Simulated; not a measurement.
The calculation used DFT PBE, scalar-relativistic, plane waves, PAW. All cells share a 420 eV cutoff and Γ-centred k meshes spaced about 0.3 Å⁻¹ or finer (0.25 for metals, 2π included). No spin polarisation.

These are static total energies at zero pressure.

Compare these two cells of Ti₅Si₂Te, each relaxed at this level.

A.

```xyz
8
Lattice="2.1169 1.2222 9.2744 -2.1169 1.2222 9.2744 0.0000 -2.4444 9.2744" Properties=species:S:1:pos:R:3 pbc="T T T"
Ti    0.0000    0.0000   13.9116
Ti    0.0000    0.0000   11.0067
Ti    0.0000    0.0000   16.8164
Ti    0.0000    0.0000    5.7366
Ti    0.0000    0.0000   22.0865
Si    0.0000    0.0000    3.0724
Si    0.0000    0.0000   24.7507
Te    0.0000    0.0000    0.0000
```

B.

```xyz
16
Lattice="-3.2995 3.2995 6.0566 3.2995 -3.2995 6.0566 3.2995 3.2995 -6.0566" Properties=species:S:1:pos:R:3 pbc="T T T"
Ti    2.2227    1.0768   -1.7249
Ti    1.0768    2.2227    7.7815
Ti    2.2227    1.0768    1.7249
Ti    1.0768    2.2227    4.3317
Ti    2.2227   -1.0768    4.3317
Ti    1.0768    4.3763    1.7249
Ti    2.2227   -1.0768    7.7815
Ti    1.0768    4.3763   -1.7249
Ti    0.0000    0.0000    6.0566
Ti    0.0000    0.0000    0.0000
Si   -0.8733    2.4263    6.0566
Si    4.1728    0.8733    0.0000
Si    0.8733    2.4263    0.0000
Si    2.4263    0.8733    6.0566
Te    0.0000    0.0000    9.0849
Te    0.0000    0.0000    3.0283
```

Question: Which is lower in energy, and by how much?

Answer: B is lower, by 0.35 eV/atom. A has space group R-3m (No. 166), 18.0 Å³/atom and no gap on its mesh; B has space group I4/mcm (No. 140), 16.5 Å³/atom and no gap. Counting Si or Te atoms around Ti (for each partner element, those within 1.25 times its shortest distance or 1.15 times the sum of covalent radii, where it is the nearest in units of that sum or under 1.3; a slash parts the counts of unlike sites), A has Ti 4/6 and B has Ti 5/6. B holds Si–Si pairs (shortest 2.47 Å); in A the shortest Si–Si distance is 3.97 Å. The denser one is the lower, and pressure would at first widen the difference. Both come from trial cells of a structure search.

These runs have no spin–orbit coupling, which can matter for Te. Trial moments fell under 0.15 μB along the way in R-3m and I4/mcm; another start might hold them. Cells relaxed within their symmetry can be saddle points.

Wall time of the runs with 8 to 16 atoms in the input, where recorded: PBE single point (2 runs), 96 s to 2.5 min each; PBE cell relaxation (2 runs), 8.6 to 13 min each. They ran on one thread of Arm Neoverse V2. Launch command: `dft run input.yaml --threads 1 --pin off --max-ram 2560MiB --backend cpu --events-out ev --progress --plain --runs-dir out`. The times give a sense of scale, and aren't a controlled comparison. The hosts were shared with other jobs. The program was a development build.
